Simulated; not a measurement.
The calculation used an electronic-structure code, DFT PBE, scalar-relativistic, plane waves, PAW. All cells share a 420 eV cutoff and Γ-centred k meshes spaced at most about 0.3 Å⁻¹ (about 0.25 or finer for metals, 2π included). Spin is collinear.

Each guess is relaxed in cell and atoms at zero pressure, on a coarse mesh first where it starts far from rest and then on a converged one. The steps can't lower the symmetry of the start, but it can rise. Energies are static (0 K, no zero-point motion).

Two unrelaxed guesses for GdOsS3:

A. (collinear spin from parallel moments)

```cif
data_structure
_symmetry_space_group_name_H-M 'Pm-3m'
_symmetry_Int_Tables_number 221
_cell_length_a 4.8655
_cell_length_b 4.8655
_cell_length_c 4.8655
_cell_angle_alpha 90.000
_cell_angle_beta 90.000
_cell_angle_gamma 90.000
_cell_volume 115.18
loop_
_atom_site_label
_atom_site_type_symbol
_atom_site_symmetry_multiplicity
_atom_site_Wyckoff_symbol
_atom_site_fract_x
_atom_site_fract_y
_atom_site_fract_z
_atom_site_occupancy
Gd1 Gd 1 a 0.00000 0.00000 0.00000 1
Os1 Os 1 b 0.50000 0.50000 0.50000 1
S1 S 3 c 0.00000 0.50000 0.50000 1
```

B. (collinear spin from parallel moments)

```cif
data_structure
_symmetry_space_group_name_H-M 'P-6m2'
_symmetry_Int_Tables_number 187
_cell_length_a 4.4498
_cell_length_b 4.4498
_cell_length_c 7.8296
_cell_angle_alpha 90.000
_cell_angle_beta 90.000
_cell_angle_gamma 120.000
_cell_volume 134.26
loop_
_atom_site_label
_atom_site_type_symbol
_atom_site_symmetry_multiplicity
_atom_site_Wyckoff_symbol
_atom_site_fract_x
_atom_site_fract_y
_atom_site_fract_z
_atom_site_occupancy
Gd1 Gd 1 b 0.00000 0.00000 0.50000 1
Os1 Os 1 a 0.00000 0.00000 0.00000 1
S1 S 2 g 0.00000 0.00000 0.26250 1
S2 S 1 e 0.66667 0.33333 0.00000 1
```

Task: Where do they end, and which end is lower?

Result: A ends lower, by 0.43 eV/atom. A: Pm-3m at 23.0 Å³/atom → Pm-3m (cubic perovskite type) at 20.5 Å³/atom; B: P-6m2 at 26.9 Å³/atom → P-6m2 at 25.9 Å³/atom. Counting S atoms around Gd and Os (those within 1.25 times the shortest such distance or 1.15 times the sum of covalent radii), the end of A has Gd 12, Os 6 and the end of B has Gd 2, Os 5. End of A. Conventional cell: a = 4.681 Å. Gd is surrounded by 12 S at 3.31 Å; Os is surrounded by 6 S at 2.34 Å; S is surrounded by 2 Os at 2.34 Å, 4 Gd at 3.31 Å and 8 S at 3.31 Å. End of B. Conventional cell: a = 3.933 Å, c = 9.661 Å. Around Gd lie 2 S at 2.49 Å; around S on a site of symmetry 3m lie 1 Os at 2.34 Å and 1 Gd at 2.49 Å; Os is surrounded by 5 S at 2.27–2.34 Å; 1 more site not described.

Ends held by symmetry can be saddle points. These runs have no spin–orbit coupling, which can matter for Os. The 4f shell of Gd is treated without a Hubbard U, which places its levels poorly. The magnetic state reached may not be the lowest. Some structure types and database cells were kept out of the candidates from the start, so a known form may be missing.
